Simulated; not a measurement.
Two runs on TiSi

The cell was built from the zincblende type and relaxed in the same program, and has space group F-43m; it needn't be a known or the stable phase.

First run: DFT, PBE, PAW with the program's default frozen-core files, scalar-relativistic.

Command: `dft run input.yaml --threads 1 --pin off --max-ram 2048MiB --backend cpu --events-out ev --progress --plain --runs-dir out` The run took 34 s on 1 thread of Arm Neoverse V1, with other jobs on the host, peak memory 0.38 GiB.

```yaml
crystal:
  lattice:
    - [0.0, 2.8954153913, 2.8954153913]
    - [2.8954153913, 0.0, 2.8954153913]
    - [2.8954153913, 2.8954153913, 0.0]
  atoms:
    - { symbol: Ti, position: [0.0, 0.0, 0.0] }
    - { symbol: Si, position: [0.25, 0.25, 0.25] }
kpoints:
  mp_grid: { grid: [12, 12, 12] }
  band_path:
    path:
      - [0.0, 0.0, 0.0]
      - [-0.5, -0.5, 0.0]
      - [-0.375, -0.375, 0.25]
      - [-0.375, 0.0, 0.375]
      - [0.0, 0.0, 0.0]
      - [0.0, 0.0, 0.5]
      - [-0.5, -0.25, 0.25]
      - [-0.5, -0.5, 0.0]
    npoints: 14
scf:
  occupations: { method: fermi_dirac, width: 0.05 }
hamiltonian:
  xc: pbe
  pseudopotentials: { kind: paw }
output:
  forces: true
  stress: true
  eigenvalues: true
  efg: { contact_densities: true }
  populations: true
  bader: true
  dos: { projected: true, de: 0.2, e_range: [-14, 8] }
  write_density: true
  write_potential: true
  elf: true
  volumetric_format: npy
```

Result: converged; pressure 0.03 GPa; gap on the k mesh 0.16 eV; 6 SCF iterations.

The input is then changed:

```diff
@@ -8,5 +8,5 @@
     - { symbol: Si, position: [0.25, 0.25, 0.25] }
 kpoints:
-  mp_grid: { grid: [12, 12, 12] }
+  mp_grid: { grid: [18, 18, 18] }
   band_path:
     path:
@@ -22,7 +22,9 @@
 scf:
   occupations: { method: fermi_dirac, width: 0.05 }
+  eigensolver: { kind: davidson }
 hamiltonian:
   xc: pbe
   pseudopotentials: { kind: paw }
+  dispersion: d3bj
 output:
   forces: true
@@ -31,9 +33,3 @@
   efg: { contact_densities: true }
   populations: true
-  bader: true
-  dos: { projected: true, de: 0.2, e_range: [-14, 8] }
-  write_density: true
-  write_potential: true
-  elf: true
-  volumetric_format: npy
```

(1) What does the second run give?

Results:

(1) It converged; pressure -2.31 GPa; gap on the k mesh 0.16 eV; 8 SCF iterations.
